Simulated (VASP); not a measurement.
Runs of VASP 6.6.1 on Ni5C2. The cell holds a slab with vacuum, 7 atoms: a = 2.492 Å, b = 2.492 Å, c = 23.486 Å, α = 90.00°, β = 90.00°, γ = 120.00°. The cell was built by a generator and needn't be a form met in nature.

```tsv
level	potentials or basis	gap on the mesh (eV)	moment (μB)	largest force (eV/Å)
PBE+TS	VASP PAW PBE potentials, release 64 (Ni, C)	none	3.42	0.44
PBE+D4	VASP PAW PBE potentials, release 64 (Ni, C)	none	3.42	0.25
PBE	VASP PAW PBE potentials, release 64 (Ni, C)	none	3.42	0.17
PBE+D3(BJ)	VASP PAW PBE potentials, release 64 (Ni, C)	none	3.42	0.25
LDA	VASP PAW LDA potentials, release 64 (Ni, C)	none	3.01	(a)
```

Alike in all rows: task single point; spin collinear, ferromagnetic start; cell as given; k mesh 12 × 12 × 1; cutoff (eV) 520; smearing fermi-dirac 0.05 eV.

Question: Fill in the values left out.

Answer: (a) 0.73.

Caveats: atom-pairwise D2, TS and ULG terms overbind metals (some runs).

A gap of «none» marks a metal or a gap under the smearing width.

Cost: 5 timed runs behind this (inputs of 7 atoms) took 6.4 to 8.8 min of wall time each (median 8.4 min), on one MPI rank of Intel Xeon Platinum 8488C (Sapphire Rapids). Of these: LDA single point, 6.4 min; PBE single point, 8.8 min. Each time covers all that its run computed. The hosts were shared with other jobs.
